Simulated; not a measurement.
# KGaGeH: reading a single point

```
K H Ge Ga
1.0
     4.30497    0.00000    0.00000
    -2.15249    3.72821    0.00000
     0.00000    0.00000    5.27455
K H Ge Ga
1 1 1 1
Direct
  0.00000 0.00000 0.00000
  0.66670 0.33330 0.87590
  0.33330 0.66670 0.45550
  0.66670 0.33330 0.54230
```

Level: r2SCAN, no spin polarisation; 500 eV; 9×9×7 Γ-centred mesh; cold occupations (width 0.0455 eV); the program, fixed geometry.

(1) What is the formation energy?

(2) What do density and ELF say about some of the short contacts?

(3) Metal or insulator?

(4) Which element gives electrons and which takes them?

(5) Is the cell too large or too small?

Origin: a known structure type with other elements, at an estimated volume, so it need not be a known compound.

Answers

(1) -0.05 eV an atom against the elements' usual phases (free molecules for gases, crystals otherwise, with no correction for O₂ or N₂), so it is bound against them; other compounds may still compete. Relaxing would lower it.

(2) H–Ga at 1.76 Å: least valence density 0.53 e/Å³ and ELF 0.48 there. Ge–Ga at 2.53 Å: least valence density 0.41 e/Å³ and ELF 0.67 there. K–H at 2.57 Å: least valence density 0.09 e/Å³ and ELF 0.05 there. These are pseudo-fields; inside the PAW spheres they differ from the all-electron ones.

(3) It is a metal, with about 3.4 states/eV a cell as the mean within 0.25 eV of the Fermi level, mostly Ge p (74 %).

(4) Bader charges in e: K +0.76, Ga +0.34, Ge -0.62, H -0.49. In the mean K gives up most and Ge takes most.

(5) The pressure is -0.7 GPa (compression positive), so with the atoms held at these fractions the cell would first shrink. The principal stresses -1.9, -0.1, -0.1 GPa differ, so its shape would change too.

Cost: the run behind this (4 atoms in its input) took 82 s on one thread (processor not recorded). The program was a development build.
